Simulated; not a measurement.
# Two states of TiO

```yaml
crystal:
  lattice:
    - [4.52645, 2.26322, 2.26322]
    - [2.26322, 4.52645, 2.26322]
    - [2.26322, 2.26322, 4.52645]
  atoms:
    - { symbol: Ti, position: [0.00000, 0.00000, 0.00000] }
    - { symbol: Ti, position: [0.50000, 0.50000, 0.50000] }
    - { symbol: O, position: [0.25000, 0.25000, 0.25000] }
    - { symbol: O, position: [0.75000, 0.75000, 0.75000] }
```

Single point with r2SCAN, with U_eff = 2.43 eV on Ti d (all-electron-ortho-atomic projectors). Cutoff 500 eV, PAW datasets, 7×7×7 Γ-centred k mesh, gaussian filling (width 0.0183 eV).

State A: Ti1 up, Ti2 down (collinear spin). State B: Ti1 up, Ti2 up (collinear spin).

Q: Which state is lower, and how do they differ?

A: State A is lower by 76.7 meV an atom at zero smearing.

```tsv
state	free energy (meV/atom)	largest moment in a small sphere (μB)	net moment (μB/cell)	gap on mesh (eV)	pressure (GPa)	largest force (eV/Å)
A	0.0	1.39	0.00	1.25	-6.4	0.00
B	76.7	1.45	4.00	0.55	-2.3	0.00
```

Origin: a known structure type with other elements, at an estimated volume, so it need not be a known compound. Caveats: an odd or shifted mesh can miss the band edges, so this level's true gap may be smaller.

Of two timed runs behind this (inputs of 4 atoms), the shorter took 3 min of wall time and the longer 3.4 min, on one thread (processor not recorded). The program was a development build.
